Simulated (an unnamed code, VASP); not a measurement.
GaSb: VASP beside the unnamed code

INCAR

```
PREC = Accurate
ENCUT = 520
EDIFF = 1E-6
ISMEAR = 0
SIGMA = 0.01
LREAL = F
LASPH = T
NELM = 100
ALGO = Fast
ISIF = 2
LWAVE = F
LCHARG = T
GGA = PS
LELF = T
LVHAR = T
NBANDS = 16
```

The input KPOINTS:

```
regular mesh
0
Gamma
  10 10 10
```

File POSCAR:

```
GaSb
1.0
    0.0244453635      3.0495590992      3.0251137357
    3.0495590992      0.0244453635      3.0251137357
    3.0740044627      3.0740044627      0.0000000000
Ga Sb
1 1
Direct
    0.0012324476      0.0012324476     -0.0012324476
    0.2487675524      0.2487675524      0.2512324476
```

Input for the unnamed code:

```yaml
crystal:
  lattice:
    - [0.0244453635, 3.0495590992, 3.0251137357]
    - [3.0495590992, 0.0244453635, 3.0251137357]
    - [3.0740044627, 3.0740044627, 0.0]
  atoms:
    - { symbol: Ga, position: [0.0012324476, 0.0012324476, -0.0012324476] }
    - { symbol: Sb, position: [0.2487675524, 0.2487675524, 0.2512324476] }
basis:
  ecutwfc: 600.0
kpoints:
  mp_grid: { grid: [10, 10, 10] }
  band_path:
    path:
      - [0.0, 0.0, 0.0]
      - [0.0, 0.0, 0.0]
      - [0.0, 0.0, 0.0]
      - [0.0, 0.0, 0.0]
      - [0.0, 0.0, 0.0]
      - [0.0, 0.0, 0.0]
      - [0.0, 0.0, 0.0]
      - [0.0, 0.0, 0.0]
      - [0.0, 0.0, 0.0]
      - [0.0, 0.0, 0.0]
      - [0.0, 0.0, 0.0]
      - [0.0, 0.0, 0.0]
      - [0.0, 0.0, 0.0]
      - [0.0, 0.0, 0.0]
      - [0.0, 0.0, 0.0]
      - [0.0, 0.0, 0.0]
      - [0.0, 0.0, 0.0]
      - [0.0, 0.0, 0.0]
      - [0.0, 0.0, 0.0]
      - [0.0, 0.0, 0.0]
      - [0.0, 0.0, 0.0]
      - [0.0, 0.0, 0.0]
      - [0.0, 0.0, 0.0]
      - [0.0, 0.0, 0.0]
      - [0.0, 0.0, 0.0]
      - [0.0, 0.0, 0.0]
      - [0.3, 0.3, 0.0]
      - [0.3166666667, 0.3166666667, 0.0]
      - [0.3333333333, 0.3333333333, 0.0]
      - [0.35, 0.35, 0.0]
      - [0.3666666667, 0.3666666667, 0.0]
      - [0.3833333333, 0.3833333333, 0.0]
      - [0.4, 0.4, 0.0]
      - [0.4166666667, 0.4166666667, 0.0]
      - [0.4333333333, 0.4333333333, 0.0]
      - [0.45, 0.45, 0.0]
      - [0.4666666667, 0.4666666667, 0.0]
      - [0.4833333333, 0.4833333333, 0.0]
      - [0.5, 0.5, 0.0]
      - [0.0, 0.3, 0.3]
      - [0.0, 0.3166666667, 0.3166666667]
      - [0.0, 0.3333333333, 0.3333333333]
      - [0.0, 0.35, 0.35]
      - [0.0, 0.3666666667, 0.3666666667]
      - [0.0, 0.3833333333, 0.3833333333]
      - [0.0, 0.4, 0.4]
      - [0.0, 0.4166666667, 0.4166666667]
      - [0.0, 0.4333333333, 0.4333333333]
      - [0.0, 0.45, 0.45]
      - [0.0, 0.4666666667, 0.4666666667]
      - [0.0, 0.4833333333, 0.4833333333]
      - [0.0, 0.5, 0.5]
      - [0.5, 0.5, 0.5]
      - [0.5, 0.5, 0.5]
      - [0.5, 0.5, 0.5]
      - [0.5, 0.5, 0.5]
      - [0.5, 0.5, 0.5]
      - [0.5, 0.5, 0.5]
      - [0.5, 0.5, 0.5]
      - [0.5, 0.5, 0.5]
      - [0.5, 0.5, 0.5]
      - [0.5, 0.5, 0.5]
      - [0.5, 0.5, 0.5]
      - [0.5, 0.5, 0.5]
      - [0.5, 0.5, 0.5]
      - [0.0, 0.0, 0.5]
      - [0.0, 0.0, 0.5]
      - [0.0, 0.0, 0.5]
      - [0.0, 0.0, 0.5]
      - [0.0, 0.0, 0.5]
      - [0.0, 0.0, 0.5]
      - [0.0, 0.0, 0.5]
      - [0.0, 0.0, 0.5]
      - [0.0, 0.0, 0.5]
      - [0.0, 0.0, 0.5]
      - [0.0, 0.0, 0.5]
      - [0.0, 0.0, 0.5]
      - [0.0, 0.0, 0.5]
    npoints: 1
hamiltonian:
  xc: pbesol
  pseudopotentials: { kind: paw }
scf:
  occupations: { method: gaussian, width: 0.01 }
  n_extra_bands: 5
output:
  eigenvalues: true
```

Alike in both runs: task single point; functional PBEsol; k mesh 10 × 10 × 10; occupations gaussian, width 0.01 eV; no spin polarisation.

```csv
,VASP,unnamed code
version,VASP 6.6.1,unnamed code
potentials or method,"VASP PAW PBE potentials, release 64 (Ga_d, Sb)","scalar-relativistic, plane waves, PAW"
plane-wave cutoff (eV),520,600
valence electrons in the cell,18,28
```

The unnamed code gave:

| Quantity | Value |
| --- | --- |
| gap on the k mesh at the Fermi level (eV) | 0.06 |
| least direct gap on the mesh (eV) | 0.06 |

**Question.** What did VASP give for the same quantities?

**Answer.** gap on the k mesh at the Fermi level (eV): 0.07; least direct gap on the mesh (eV): 0.07.

The two sets of potentials don't hold the same shells in valence.

Caveats: spin-orbit coupling is left out, which moves the levels of the heavy elements. A k mesh can miss the band edges. A hybrid or GW would open this gap; PBEsol tends to underestimate it.

Run times:

- unnamed code: 5.7 s of wall time on 4 threads of an Intel Xeon 6975P-C (Granite Rapids), started by `dft run input.yaml --threads 4 --pin off --max-ram 8192MiB --backend cpu --events-out ev --progress --plain --runs-dir out`.

Each time is that of a single run on a host shared with other jobs, which can slow it. A run may also have computed things that aren't shown. The unnamed code was a development build. These times show the scale of the cost.
